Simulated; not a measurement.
An input:

```yaml
crystal:
  lattice:
    - [2.7758316436, 0.0, 0.0]
    - [-1.3879158218, 2.4039407199, 0.0]
    - [0.0, 0.0, 9.1787352324]
  atoms:
    - { symbol: Pd, position: [0.0, 0.0, 0.0], spin: 0.5 }
    - { symbol: Pd, position: [1.0, 0.0, 0.5], spin: 0.5 }
    - { symbol: Pd, position: [0.3333333333, 0.6666666667, 0.25], spin: 0.5 }
    - { symbol: Pd, position: [0.6666666667, 0.3333333333, 0.75], spin: 0.5 }
hamiltonian:
  xc: lda
  pseudopotentials:
    kind: paw
    paw:
      Pd: "pseudopotentials/Pd.paw"
basis:
  ecutwfc: 420
  fft_grid_basis: typed
kpoints:
  mp_grid: { grid: [15, 15, 4], shift: [0, 0, 0] }
magnetization:
  spin_polarized: true
scf:
  occupations: { method: fermi_dirac, width: 0.05 }
  lower_state_search: "off"
output:
  stress: true
  write_density: true
  write_potential: true
  elf: true
  volumetric_format: npy
```

Terminal output

```
Warning: the record states the generating functional pbe (its physics header spells it `PBE`), which answers neither for hamiltonian.xc's functional nor for the lda family's — results may be inconsistent (PPs are generated against a specific XC)
Engine: dft, x86_64-unknown-linux-gnu
Pseudopotentials: kind: paw
Pseudopotential: Pd, paw, valence charge 18, recommended cutoff 420 eV (normal) 
Functional definition: SPW92
  exchange = slater_x
  correlation = pw_c
Crystal: 4 atoms, lattice volume = 61.249 Å³
Basis set: ecut = 420 eV, 1195 PW (Γ)
Bands: 45, of which v1, the nominal top of the filled ones, is band 36 counted from 1 (35 counted from 0)
Symmetry: 24 space group operations
Space group: P63/mmc (ITA 194), of the structure as read, at distance tolerance 3.9e-5 Å
Magnetic group: BNS 194.263 (UNI 1493), of the structure as read, at distance tolerance 3.9e-5 Å
k-points: 81 of 900
Non-local potential: Pd, projectors of the file, l = 0: 2, l = 1: 2, l = 2: 2, l = 3: 1
PAW form: soft (Blöchl's): semilocal exchange-correlation on the pseudo side does not see the compensation charge
PAW frozen core: Pd, regenerated for the run's functional, and the local potential with it (the file was generated under x = pbe(κ = 0.804, μ = 0.2195149727645171), c = pbe(β = 0.06672455060314922))
PAW one-centre angular grid: Pd, 590 points (default); XC on 64 Gauss nodes
Initial density: superposition of atomic densities (chi_scale 0.1, normalization cell)
Starting moments: Σ|m| = 2 μB on 4 of 4 sites
Initial wavefunctions: pseudopotential atomic-orbital guess
Functional: x = slater, c = lda
SCF iter   1: F=—  HF=-27383.233003 eV  |F-HF|=—  |Δ(HF+E_count)|=         —  Δρ=9.48e-2 (↑9.48e-2 ↓7.85e-2)  dr2=1.85e1  dr2_m=8.16e-2  M=1.352 μB ∫|m|=1.382 μB  β_m=0.30  ethr=3.10e-3  ⟨swp⟩=6.3  Hψ=27734  notcnv=0  defer=47
spin=Collinear: Kerker preconditioning applied to the charge; magnetization (m = ρ↑ − ρ↓) channel mixes plain (no charge-response kernel on spin).
SCF iter   2: F=—  HF=-27379.763501 eV  |F-HF|=—  |Δ(HF+E_count)|=    3.47e0  Δρ=5.43e-2 (↑5.43e-2 ↓4.45e-2)  dr2=5.95e0  dr2_m=4.28e-2  M=1.312 μB ∫|m|=1.354 μB  β_m=0.30  ethr=3.10e-3  ⟨swp⟩=2.0  Hψ=12762  notcnv=0  defer=355
SCF iter   3: F=—  HF=-27378.123197 eV  |F-HF|=—  |Δ(HF+E_count)|=    1.64e0  Δρ=1.94e-2 (↑1.43e-2 ↓1.94e-2)  dr2=2.40e-1  dr2_m=2.27e-2  M=1.275 μB ∫|m|=1.327 μB  β_m=0.30  ethr=3.10e-3  ⟨swp⟩=2.4  Hψ=12709  notcnv=0  defer=362
SCF iter   4: F=—  HF=-27378.084205 eV  |F-HF|=—  |Δ(HF+E_count)|=   3.90e-2  Δρ=6.67e-3 (↑6.67e-3 ↓6.16e-3)  dr2=2.89e-2  dr2_m=1.64e-2  M=1.219 μB ∫|m|=1.272 μB  β_m=0.30  ethr=3.33e-4  ⟨swp⟩=2.0  Hψ=14802  notcnv=0  defer=426
SCF iter   5: F=—  HF=-27378.085192 eV  |F-HF|=—  |Δ(HF+E_count)|=   9.87e-4  Δρ=5.04e-3 (↑5.04e-3 ↓4.74e-3)  dr2=3.20e-3  dr2_m=1.19e-2  M=1.171 μB ∫|m|=1.226 μB  β_m=0.30  ethr=4.02e-5  ⟨swp⟩=1.5  Hψ=7816  notcnv=0  defer=426
SCF iter   6: F=—  HF=-27378.086001 eV  |F-HF|=—  |Δ(HF+E_count)|=   8.09e-4  Δρ=4.23e-3 (↑4.18e-3 ↓4.23e-3)  dr2=1.74e-3  dr2_m=8.93e-3  M=1.128 μB ∫|m|=1.182 μB  β_m=0.30  ethr=4.44e-6  ⟨swp⟩=1.0  Hψ=6864  notcnv=0  defer=426
...
SCF 1 converged in 22 iterations: F = -27378.094786 eV  dr2 = 2.44e-11
SCF converged after 22 iterations
Magnetization: 0.0000 μB (36.0000 up, 36.0000 down)
Absolute magnetization: 0.0000 μB (∫|ρ↑−ρ↓|, with the PAW one-centre terms)
Spin contamination: 0.0000 ħ² per cell (⟨S²⟩ above its minimum at these occupations)
Per-site moments (μB) at R_I (Å): [(1.4069377116209109e-6, 1.1450305529644442), (1.4069377116642324e-6, 1.1450305529644442), (1.509881093962644e-6, 1.1450305529644442), (1.5098810938881408e-6, 1.1450305529644442)]
Free energy (F): -27378.094786 eV
Harris-Foulkes:  -27378.094786 eV  (|F-HF|=1.46e-11)
Internal energy: -27378.015435 eV  (E = F + TS)
E sigma→0 (E₀):  -27378.055111 eV
Entropy (-TS):   -0.079351 eV (-19.838 meV/atom)
Fermi energy:    18.492324 eV
--- Per-component energies (eV) ---
  E_band       = -629.646267
  E_kinetic    = 2049.301052
  E_local      = -7218.308744  (includes V_loc(G=0)·N_el)
  E_nonlocal   = 891.827210
  E_hartree    = 2908.388983
  E_xc         = -668.688673
  E_vxc        = -842.667991  (∫ρ·V_xc dr)
  E_paw        = -14490.593444  (= ΣΔE_a)
  E_vpaw       = -1326.576607  (= ΣTr[D̂ρ^β])
  E_aug_tail   = 0.000795  (compensation charges beyond the density's cutoff)
  E_ewald      = -10852.665551
  E_core_change = 2.722935  (= ΣΔE_core)
  E_smearing   = -0.079351  (= −TS)
  E_closure    = 0.000000  (closes the sum)
  Σ components = -27378.094786   (vs F -27378.094786, Δ=0.00e0)
--- Stress (GPa, compression-positive) ---
      -14.122491      -0.000000       0.000000
       -0.000000     -14.122491       0.000000
        0.000000       0.000000     -14.161725
  P = ⅓ Tr σ = -14.1356 GPa (-141.356 kbar)
--- Band table (eV; the first three rows and the last of 162) ---
  k-point 0 ↑: bands = ["-65.3890", "-65.3755", "-65.3534", "-65.3399", "-31.3013", "-31.1468", "-31.1063", "-31.0211", "-31.0211", "-31.0020", "-31.0020", "-30.9902", "-30.9902", "-30.9710", "-30.9710", "-30.9487", "11.4946", "13.1288", "13.1352", "13.3949", "15.6940", "15.7071", "15.7358", "15.7626", "15.7626", "15.7894", "15.7894", "16.0490", "16.0490", "16.1177", "16.1177", "17.0640", "17.0640", "17.4994", "17.4994", "17.8259", "17.8259", "18.3724", "18.3724", "19.3845", "25.2015", "32.2388", "32.3724", "35.2568", "35.3589"]
  k-point 1 ↑: bands = ["-65.3875", "-65.3783", "-65.3506", "-65.3413", "-31.2883", "-31.1964", "-31.0563", "-31.0194", "-31.0194", "-31.0071", "-31.0071", "-30.9851", "-30.9851", "-30.9728", "-30.9728", "-30.9622", "11.6297", "12.5795", "13.4163", "13.4190", "15.5185", "15.6665", "15.7916", "15.7916", "15.8221", "15.8221", "16.0065", "16.0065", "16.0677", "16.0677", "16.4164", "17.1275", "17.1275", "17.4183", "17.4183", "17.9376", "17.9376", "18.3082", "18.3082", "18.7746", "26.0143", "30.0570", "34.1614", "35.3770", "35.5580"]
  k-point 2 ↑: bands = ["-65.3835", "-65.3835", "-65.3454", "-65.3454", "-31.2513", "-31.2513", "-31.0143", "-31.0143", "-31.0143", "-31.0143", "-31.0003", "-31.0003", "-30.9779", "-30.9779", "-30.9779", "-30.9779", "12.0160", "12.0160", "13.4558", "13.4558", "15.5721", "15.5721", "15.8530", "15.8530", "15.8530", "15.8530", "15.9763", "15.9763", "15.9763", "15.9763", "17.2699", "17.2699", "17.2699", "17.2699", "17.5581", "17.5581", "18.1401", "18.1401", "18.1401", "18.1401", "27.8481", "27.8481", "35.2122", "35.2122", "35.6397"]
  k-point 80 ↓: bands = ["-65.3387", "-65.3387", "-65.3165", "-65.3165", "-31.2510", "-31.2510", "-31.2330", "-31.2330", "-31.1929", "-31.1929", "-31.1854", "-31.1854", "-31.0642", "-31.0642", "-31.0353", "-31.0353", "14.2946", "14.2946", "14.6874", "14.6874", "14.9411", "14.9411", "15.1331", "15.1331", "15.7484", "15.7484", "15.7678", "15.7678", "16.7784", "16.7784", "17.2801", "17.2801", "18.1686", "18.1686", "18.3309", "18.3309", "24.6075", "24.6075", "24.6787", "24.6787", "25.2026", "25.2026", "28.3359", "28.3359", "28.9138"]
```

Command:

```sh
dft run input.yaml --threads 2 --pin off --max-ram 5120MiB --backend cpu --events-out ev --progress --plain --runs-dir out
```

On 2 threads of Intel(R) Xeon(R) Platinum 8488C (Sapphire Rapids) (shared host) this took about 20 s of wall time and 39 s of CPU time.
